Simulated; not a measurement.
input.yaml

```yaml
crystal:
  lattice:
    - [-1.9151121586, 1.9151121586, 1.9151121586]
    - [1.9151121586, -1.9151121586, 1.9151121586]
    - [1.9151121586, 1.9151121586, -1.9151121586]
  atoms:
    - { symbol: Yb, position: [0.0, 0.0, 0.0] }
hamiltonian:
  xc: lda
  pseudopotentials:
    kind: paw
    paw:
      Yb: "pseudopotentials/Yb.paw"
basis:
  ecutwfc: 420
  fft_grid_basis: typed
kpoints:
  mp_grid: { grid: [13, 13, 13], shift: [0, 0, 0] }
magnetization:
  spin_polarized: false
scf:
  occupations: { method: fermi_dirac, width: 0.1 }
  lower_state_search: "off"
output:
  stress: true
  write_density: true
  write_potential: true
  elf: true
  volumetric_format: npy
```

Terminal output

```
Warning: the record states the generating functional pbe (its physics header spells it `PBE`), which answers neither for hamiltonian.xc's functional nor for the lda family's — results may be inconsistent (PPs are generated against a specific XC)
Engine: dft, aarch64-unknown-linux-gnu
Pseudopotentials: kind: paw
Pseudopotential: Yb, paw, valence charge 24, recommended cutoff 420 eV (normal) 
Functional definition: SPW92
  exchange = slater_x
  correlation = pw_c
Crystal: 1 atoms, lattice volume = 28.096 Å³
Basis set: ecut = 420 eV, 555 PW (Γ)
Bands: 16, of which v1, the nominal top of the filled ones, is band 12 counted from 1 (11 counted from 0)
Symmetry: 48 space group operations
Space group: Im-3m (ITA 229), of the structure as read, at distance tolerance 3.0e-5 Å
k-points: 84 of 2197
Non-local potential: Yb, projectors of the file, l = 0: 3, l = 1: 2, l = 2: 2, l = 3: 3
PAW form: soft (Blöchl's): semilocal exchange-correlation on the pseudo side does not see the compensation charge
PAW frozen core: Yb, regenerated for the run's functional, and the local potential with it (the file was generated under x = pbe(κ = 0.804, μ = 0.2195149727645171), c = pbe(β = 0.06672455060314922))
PAW one-centre angular grid: Yb, 590 points (default); XC on 64 Gauss nodes
Initial density: superposition of atomic densities (neutral atoms: chi_scale 0, normalization atom), corrected by the library's trained network
Initial wavefunctions: pseudopotential atomic-orbital guess
Functional: x = slater, c = lda
SCF iter   1: F=—  HF=-13560.743941 eV  |F-HF|=—  |Δ(HF+E_count)|=         —  Δρ=1.70e-2  dr2=5.88e-2  ethr=1.77e-3  ⟨swp⟩=5.6  Hψ=7309  notcnv=0
SCF iter   2: F=—  HF=-13560.735642 eV  |F-HF|=—  |Δ(HF+E_count)|=   8.30e-3  Δρ=6.30e-3  dr2=8.30e-3  ethr=2.45e-4  ⟨swp⟩=2.0  Hψ=2834  notcnv=0
SCF iter   3: F=—  HF=-13560.735065 eV  |F-HF|=—  |Δ(HF+E_count)|=   5.77e-4  Δρ=1.81e-3  dr2=9.35e-4  ethr=3.46e-5  ⟨swp⟩=1.5  Hψ=1549  notcnv=0
SCF iter   4: F=—  HF=-13560.734908 eV  |F-HF|=—  |Δ(HF+E_count)|=   1.57e-4  Δρ=3.67e-4  dr2=5.35e-5  ethr=3.89e-6  ⟨swp⟩=2.5  Hψ=2311  notcnv=0
SCF iter   5: F=—  HF=-13560.734923 eV  |F-HF|=—  |Δ(HF+E_count)|=   1.51e-5  Δρ=8.87e-5  dr2=2.21e-6  ethr=2.23e-7  ⟨swp⟩=2.1  Hψ=2208  notcnv=0
SCF iter   6: F=—  HF=-13560.734921 eV  |F-HF|=—  |Δ(HF+E_count)|=   1.48e-6  Δρ=4.03e-5  dr2=3.77e-7  ethr=9.21e-9  ⟨swp⟩=3.0  Hψ=2922  notcnv=0
SCF iter   7: F=—  HF=-13560.734921 eV  |F-HF|=—  |Δ(HF+E_count)|=   3.50e-7  Δρ=6.68e-6  dr2=7.87e-9  ethr=4.17e-10  ⟨swp⟩=13.0  Hψ=13089  notcnv=0
SCF iter   8: F=-13560.734921 eV  HF=-13560.734921 eV  |F-HF|=3.78e-10  |Δ(HF+E_count)|=   2.79e-8  Δρ=2.57e-6  dr2=1.11e-9  ethr=3.28e-11  ⟨swp⟩=9.5  Hψ=9802  notcnv=0
SCF 1 converged in 8 iterations: F = -13560.734921 eV  dr2 = 1.11e-9
SCF converged after 8 iterations
Free energy (F): -13560.734921 eV
Harris-Foulkes:  -13560.734921 eV  (|F-HF|=3.78e-10)
Internal energy: -13560.669703 eV  (E = F + TS)
E sigma→0 (E₀):  -13560.702312 eV
Entropy (-TS):   -0.065218 eV (-65.218 meV/atom)
Fermi energy:    13.687029 eV
--- Per-component energies (eV) ---
  E_band       = 70.911976
  E_kinetic    = 360.299188
  E_local      = -5757.752753  (includes V_loc(G=0)·N_el)
  E_nonlocal   = 552.973874
  E_hartree    = 2502.451240
  E_xc         = -163.879369
  E_vxc        = -205.544613  (∫ρ·V_xc dr)
  E_paw        = -7116.639251  (= ΣΔE_a)
  E_vpaw       = 116.036178  (= ΣTr[D̂ρ^β])
  E_aug_tail   = 0.000002  (compensation charges beyond the density's cutoff)
  E_ewald      = -3940.306399
  E_core_change = 2.183765  (= ΣΔE_core)
  E_smearing   = -0.065218  (= −TS)
  E_closure    = -0.000000  (closes the sum)
  Σ components = -13560.734921   (vs F -13560.734921, Δ=0.00e0)
--- Stress (GPa, compression-positive) ---
        1.187385      -0.000000      -0.000000
        0.000000       1.187385      -0.000000
       -0.000000      -0.000000       1.187385
  P = ⅓ Tr σ = 1.1874 GPa (11.874 kbar)
--- Band table (eV; the first three rows and the last of 84) ---
  k-point 0: bands = ["-37.8443", "-9.8215", "-9.8215", "-9.8215", "8.0498", "13.0129", "13.0129", "13.0129", "13.2255", "13.2255", "13.2255", "13.2733", "16.7347", "16.7347", "16.7347", "19.1583"]
  k-point 1: bands = ["-37.8411", "-9.8688", "-9.8358", "-9.8219", "8.2413", "13.0128", "13.0155", "13.0185", "13.2174", "13.2214", "13.2218", "13.2610", "16.5853", "16.6623", "16.9397", "18.9180"]
  k-point 2: bands = ["-37.8322", "-9.9971", "-9.8751", "-9.8227", "8.7874", "13.0135", "13.0216", "13.0354", "13.1967", "13.1984", "13.2129", "13.2457", "16.2070", "16.3301", "17.5355", "18.6316"]
  k-point 83: bands = ["-37.7475", "-10.3480", "-10.3394", "-10.3394", "12.6149", "12.6342", "13.0316", "13.1000", "13.1002", "13.1002", "13.2302", "13.2302", "13.2559", "20.0097", "20.0097", "20.2517"]
```

Timing: the run behind this needed 1.6 s on 2 threads (processor not recorded). The program was a development build.
